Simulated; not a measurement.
# What a trial cell of PdC3 relaxes into

Level of theory: DFT PBE, scalar-relativistic, plane waves, PAW.

PdC3 was placed on the BiF3 (D0_3) structure type (Fm-3m, No. 225), with Pd in place of Bi, C in place of F, at a guessed volume.

The final relaxation ran on this input, with the default PAW datasets:

```yaml
crystal:
  lattice:
    - [0.0, 2.6473630007, 2.6473630007]
    - [2.6473630007, 0.0, 2.6473630007]
    - [2.6473630007, 2.6473630007, 0.0]
  atoms:
    - { symbol: Pd, position: [0.0, 0.0, 0.0] }
    - { symbol: C, position: [0.5, 0.5, 0.5] }
    - { symbol: C, position: [0.25, 0.25, 0.25] }
    - { symbol: C, position: [0.75, 0.75, 0.75] }
basis:
  ecutwfc: 420
kpoints:
  mp_grid: { grid: [16, 16, 16] }
hamiltonian:
  xc: pbe
scf:
  occupations: { method: gaussian, width: 0.1 }
output:
  forces: true
  stress: true
  eigenvalues: true
  write_density: true
  write_potential: true
  elf: true
  volumetric_format: npy
relax:
  adjacent_minimum: "off"
  f_tol: 0.01
  max_steps: 80
  cell: { stress_tol: 0.05 }
```

Launched as:

```bash
dft run input.yaml --threads 1 --pin off --max-ram 2560MiB --backend cpu --events-out ev --progress --plain --runs-dir out
```

It took 8.9 s on 1 thread of Intel(R) Xeon(R) 6975P-C (Granite Rapids), on a shared host, peak memory 0.43 GiB.

End of the output:

```
SCF converged after 7 iterations
Free energy (F): -7712.990503 eV
Harris-Foulkes:  -7712.990503 eV  (|F-HF|=1.82e-12)
Internal energy: -7712.980990 eV  (E = F + TS)
E sigma→0 (E₀):  -7712.985746 eV
Entropy (-TS):   -0.009512 eV (-2.378 meV/atom)
Fermi energy:    14.237008 eV
--- Per-component energies (eV) ---
  E_band       = -174.195034
  E_kinetic    = 743.516113
  E_local      = -2394.228845  (includes V_loc(G=0)·N_el)
  E_nonlocal   = 302.471578
  E_hartree    = 947.946241
  E_xc         = -306.437884
  E_vxc        = -381.872988  (∫ρ·V_xc dr)
  E_paw        = -4040.964339  (= ΣΔE_a)
  E_vpaw       = -339.973512  (= ΣTr[D̂ρ^β])
  E_aug_tail   = 0.000138  (compensation charges beyond the density's cutoff)
  E_ewald      = -2965.283992
  E_smearing   = -0.009512  (= −TS)
  E_closure    =  0.000000  (closes the sum)
  Σ components = -7712.990503   (vs F -7712.990503, Δ=0.00e0)
--- Forces (eV/Å), atoms counted from 1 ---
  atom   1  Pd     0.00000000     0.00000000     0.00000000
  atom   2  C      0.00000000     0.00000000     0.00000000
  atom   3  C      0.00000000     0.00000000     0.00000000
  atom   4  C      0.00000000     0.00000000     0.00000000
  max |Σ_I F_I| component: 1.85e-17 eV/Å
--- Stress (GPa, compression-positive) ---
       -0.031950       0.000000       0.000000
        0.000000      -0.031950       0.000000
        0.000000       0.000000      -0.031950
  P = ⅓ Tr σ = -0.0319 GPa (-0.319 kbar)
--- Relaxed structure (2 steps of the walk, 2 accepted, 1 SCFs on fresh bases) ---
  F+E_penalty+E_count = -7712.99050251 eV   max|allowed force component| = 1.619e-16 eV/Å   (the final SCF, on the basis selected at the relaxed cell)
  cell:  # Å, volume = 37.0564 Å³
    - [0.000000, 2.646128, 2.646128]
    - [2.646128, 0.000000, 2.646128]
    - [2.646128, 2.646128, 0.000000]
  atoms:
    - { symbol: Pd, position: [0.000000, 0.000000, 0.000000] }
    - { symbol: C, position: [0.500000, 0.500000, 0.500000] }
    - { symbol: C, position: [0.250000, 0.250000, 0.250000] }
    - { symbol: C, position: [0.750000, 0.750000, 0.750000] }
```

Absolute energies hang on the potentials; compare differences alone.

The result has space group Fm-3m (No. 225). Pd is coordinated by 8 C at 2.29 Å and 6 C at 2.65 Å; C on Wyckoff site b (1 atom of the primitive cell) has 8 C at 2.29 Å and 6 Pd at 2.65 Å; C on Wyckoff site c (2 atoms of the primitive cell) has 4 C at 2.29 Å, 4 Pd at 2.29 Å and 6 C at 2.65 Å.

Against the elements it lies at 3.17 eV/atom. The zero of energy is the elements' standard structures at the same level; no fitted shifts are applied.

The k mesh leaves about 4 meV/atom of noise in metals.

A structure relaxed within its symmetry needn't be a true minimum.